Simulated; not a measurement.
System: CoF2, 6 atoms in the cell.

Level of theory: development build, PBE+U, plane waves, PAW datasets (generated hard set).

Cutoff 700 eV; k-mesh 4×4×6 Γ-centred; fixed occupations; starting moments Co1 3, Co2 -3 μB; U(eff) = 3.5 eV on Co d (Dudarev, default projectors).

```yaml
crystal:
  lattice:
    - [4.69500, 0.00000, 0.00000]
    - [0.00000, 4.69500, 0.00000]
    - [0.00000, 0.00000, 3.18000]
  atoms:
    - { symbol: Co, position: [0.00000, 0.00000, 0.00000] }
    - { symbol: Co, position: [0.50000, 0.50000, 0.50000] }
    - { symbol: F, position: [0.30300, 0.30300, 0.00000] }
    - { symbol: F, position: [0.69700, 0.69700, 0.00000] }
    - { symbol: F, position: [0.80300, 0.19700, 0.50000] }
    - { symbol: F, position: [0.19700, 0.80300, 0.50000] }
```
Lattice in Å, positions in fractions of it.

Forces on the other atoms:

```json
{"atom": "Co1", "Fx (eV/Å)": "0.000", "Fy (eV/Å)": "0.000", "Fz (eV/Å)": "0.000"}
{"atom": "Co2", "Fx (eV/Å)": "0.000", "Fy (eV/Å)": "0.000", "Fz (eV/Å)": "0.000"}
{"atom": "F3", "Fx (eV/Å)": "0.019", "Fy (eV/Å)": "0.019", "Fz (eV/Å)": "0.000"}
{"atom": "F5", "Fx (eV/Å)": "0.019", "Fy (eV/Å)": "-0.019", "Fz (eV/Å)": "0.000"}
```

Problem. What forces (eV/Å) act on F4 and F6, and what is the pressure?

Solution. F4: (-0.019, -0.019, 0.000); F6: (-0.019, 0.019, 0.000). The pressure is 5.35 GPa.

The stress includes the program's correction for the finite plane-wave basis.

With open shells the self-consistent state may not be the lowest one.
